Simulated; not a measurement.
**Structure search: one GaAs2 candidate**

These are results of DFT PBE, scalar-relativistic, plane waves, PAW, not measurements. Cutoff 420 eV, Gaussian smearing, Γ-centred meshes. Cell and atoms relax first on a coarse mesh, the cell is then made exact in the group found at 0.06 to 0.08 Å, and last on a converged mesh; the steps can't lower the symmetry of their start. No spin polarisation.

This trial cell of GaAs2 was written down by chemical analogy (I4_122, No. 98). Its size is a guess.

```
CELL_PARAMETERS angstrom
-3.77000 3.77000 2.21500
3.77000 -3.77000 2.21500
3.77000 3.77000 -2.21500
ATOMIC_POSITIONS crystal
Ga 0.00000 0.00000 0.00000
Ga 0.75000 0.25000 0.50000
As 0.37500 0.56500 0.69000
As 0.31500 0.12500 0.69000
As 0.87500 0.68500 0.31000
As 0.43500 0.62500 0.31000
```

Energies over the elements count from the elements' standard structures at the same level, with no fitted energy shifts.

Task: Where does the relaxation end?

Result: The symmetry stays I4_122 (No. 98). The volume per atom grows by 16.7 %, from 21.0 to 24.5 Å³. The shortest distance goes from 2.31 Å (As–As) to 2.50 Å (As–As). Conventional cell: a = 7.812 Å, c = 4.816 Å. Ga is surrounded by 4 As at 2.69 Å; As has 2 As at 2.50 Å and 2 Ga at 2.69 Å.

```
CELL_PARAMETERS angstrom
-3.90580 3.90580 2.40820
3.90580 -3.90580 2.40820
3.90580 3.90580 -2.40820
ATOMIC_POSITIONS crystal
Ga 0.00000 0.00000 0.00000
Ga 0.75000 0.25000 0.50000
As 0.37500 0.57307 0.69807
As 0.32307 0.12500 0.69807
As 0.87500 0.67693 0.30193
As 0.42693 0.62500 0.30193
```

Task: Give its energy and gap.

Result: The formation energy is −0.02 eV/atom and the gap on the 8×8×8 mesh of the 6-atom cell is 0 eV (a metal).

The formation energy is too near zero to say whether this cell lies below the elements.

The last run used Gaussian smearing of 0.10 eV. The k mesh leaves some 4 meV/atom of noise in the energy of each metallic cell. The reference form of As is held partly by dispersion forces, which this level lacks. Symmetry constrained the relaxation, so the result can be a saddle point. Another cell of the same search, in P-3m1, lies 17 meV/atom lower, so this cell isn't the stable form at this level.

Timing: 3 of the runs behind this (PBE cell relaxation; inputs of 6 atoms) needed 33 s to 3.2 min of wall time each, on one thread of Intel Xeon Platinum 8488C (Sapphire Rapids). Launch command: `dft run input.yaml --threads 1 --pin off --max-ram 2560MiB --backend cpu --events-out ev --progress --plain --runs-dir out`. The hosts were shared, so the times are rough. The program was a development build.
